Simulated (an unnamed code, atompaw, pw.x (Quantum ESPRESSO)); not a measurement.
## Equation-of-state test of one PAW (atompaw) potential (carbon (C))

atompaw 4.2.0.5 input, output lines left out:

```
C 6
GGA-PBE scalarrelativistic loggrid 1500 logderivrange -3 5 201
2 2 0 0 0 0
2 1 2
0 0 0
c
v
v
1
3.00 2.85 2.95 2.95
y
-0.3
n
y
1.4
n
custom polynom2 7 10 vanderbiltortho sinc
2 0 vpsmatchnc
3.00
3.00
3.00
3.00
```

Atomic tests: cutoffs needed: 10 Ry and 25 Ry (the cutoffs (Ry, on a coarse ladder) from which the occupation-weighted sum of valence levels, in a spherical-Bessel basis at the reference potential, stays within 10 and 1 mRy of its value at 400 Ry); ghost test: no extra level below or beside the all-electron valence levels (s, p, d, f tested) (spherical-Bessel basis up to 400 Ry, 20 bohr box); lowest eigenvalue of the overlap operator: 0.82 (s channel).

Crystal test: diamond C in pw.x 7.5, no spin, 13³ k-points, Fermi–Dirac smearing 0.01 Ry, cutoffs 40/400 Ry. The reference is all-electron LAPW (unnamed code) with the same functional, mesh and smearing; V0 and B0 come from Birch–Murnaghan fits to the pressures at five volumes. Errors are pseudo minus all-electron; Δ is the rms difference of the E(V) curves that follow from these fits, minima aligned, over ±6 % about the mean V0. Mesh and smearing are coarse, so the numbers serve the comparison and aren't converged zero-temperature values; the lattice is a test structure that the element need not adopt.

All-electron: a0 = 3.572 Å (V0 = 5.69 Å³/atom), B0 = 433.5 GPa.

**Question.** How far does the potential miss the all-electron equation of state?

**Answer.** converged, but broken (pressure over 100 GPa off). The pressure does not cross zero within the volumes sampled, so no fit is given. The largest radius (3.00 bohr) exceeds half the bond length (1.46 bohr), so the spheres overlap, which is one possible source of error among others. A pressure error of this size marks a broken potential; the numbers have no physical meaning.

```
V (Å³/atom)  P all-electron (GPa)  P pseudo (GPa)
      5.386                 26.82          279.54
      5.527                 13.67          266.85
      5.669                  1.97          255.52
      5.811                 -8.43          245.33
      5.952                -17.68          235.99
```

**Question.** At the middle volume, how do free energy and pressure move when the wave cutoff is lowered (ecutrho held at 400 Ry)?

**Answer.**

```tsv
cutoff (Ry)	shift of F (meV/atom)	shift of P (GPa)
18	+43.9	-2.69
24	+21.2	-1.21
32	+4.9	+0.46
```

The run at the middle volume (84 k-points, 9 iterations) took about 6.9 s on one core of a shared host (Intel(R) Xeon(R) Platinum 8488C, 96 threads, 372 GiB, load 56).
